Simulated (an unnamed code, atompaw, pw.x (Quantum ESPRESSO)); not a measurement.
**Equation-of-state test of one PAW (atompaw) potential (H (Z = 1))**

H, PAW, made with atompaw 4.2.0.5 (PBE, scalar-relativistic). Core none, reference 1s1. Waves: 1s (bound): rc 1.30 bohr; 1s channel at 0.25 Ry: rc 1.30 bohr; 2p channel at 0.5 Ry: rc 1.30 bohr. Local part: bessel scheme, radius 1.20 bohr. Core correction: none. Augmentation charge: sinc compensation charge, radius 1.15 bohr; PAW radius 1.30 bohr; waves and projectors: custom rrkj gramschmidtortho.

Crystal test: bcc H in pw.x 7.5, no spin, 18³ k-points, Fermi–Dirac smearing 0.01 Ry, cutoffs 40/400 Ry. The reference is all-electron LAPW (unnamed code) with the same functional, mesh and smearing; V0 and B0 come from Birch–Murnaghan fits to the pressures at five volumes. Errors are pseudo minus all-electron; Δ is the rms difference of the E(V) curves that follow from these fits, minima aligned, over ±6 % about the mean V0. Mesh and smearing are coarse, so the numbers serve the comparison and aren't converged zero-temperature values; the lattice is a test structure that the element need not adopt.

All-electron: a0 = 1.811 Å (V0 = 2.97 Å³/atom), B0 = 107.8 GPa.

Question: How far does the potential miss the all-electron equation of state?

Answer: mean pressure error (GPa): +0.48; a0 (Å): 1.813; a0 error (%): +0.16; B0 error (%): -0.1; Δ (meV/atom): 0.3.

| V (Å³/atom) | P all-electron (GPa) | P pseudo (GPa) |
| --- | --- | --- |
| 2.881 | 3.34 | 3.90 |
| 2.957 | 0.38 | 0.90 |
| 3.033 | -2.27 | -1.79 |
| 3.109 | -4.64 | -4.20 |
| 3.185 | -6.78 | -6.38 |

Question: At the middle volume, how do free energy and pressure move when the wave cutoff is lowered (ecutrho held at 400 Ry)?

Answer:

```csv
cutoff (Ry),shift of F (meV/atom),shift of P (GPa)
18,+39.7,-5.72
24,+8.5,-1.67
32,+0.5,-0.12
```

The run at the middle volume (195 k-points, 4 iterations) took about 1.5 s on one core of a shared host (Intel(R) Xeon(R) 6975P-C, 192 threads, 378 GiB, load 62).
